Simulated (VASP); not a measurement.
Crystal: SrTe.

```
Sr Te
1.0
     0.00000    3.52742    3.52742
     3.52742    0.00000    3.52742
     3.52742    3.52742    0.00000
Sr Te
1 1
Direct
  0.00000 0.00000 0.00000
  0.25000 0.25000 0.25000
```

The cell was built by a generator and needn't be a form met in nature.

The cell isn't the ideal one: hydrostatic strain -5.3%.

Base run:

```yaml
Program: VASP 6.6.1
Functional: r2SCAN
Potentials_or_basis: VASP PAW PBE potentials, release 64 (Sr_sv, Te)
Cutoff: 520 eV
k_mesh: 6 × 6 × 6
Occupations: gaussian, width 0.01 eV
Spin: no spin polarisation
```

Its results: band gap on the k mesh 3.33 eV, direct; pressure 5.3 GPa.

**Question.** The run is repeated on the same cell with these changes: functional from r2SCAN to HSE06; k mesh from 6 × 6 × 6 to 4 × 4 × 4. What comes out?

**Answer.** Band gap on the k mesh 3.86 eV, direct; pressure 5.1 GPa.

Several settings changed at once, so the effect can't be laid on one alone.

Caveats: the PAW data sets were made with another functional, which shifts forces and pressure a little; spin-orbit coupling is left out, which moves the levels of the heavy elements.

A k mesh can miss the band edges.

Wall time of the runs with 2 atoms in the input: r2SCAN single point, 78 s; HSE06 single point, 7.8 min. They ran on one MPI rank of Intel Xeon Platinum 8559C (Emerald Rapids). Launch command: `mpirun -np 1 vasp_std > vasp.out`. Each time covers all that its run computed. The hosts were shared with other jobs.
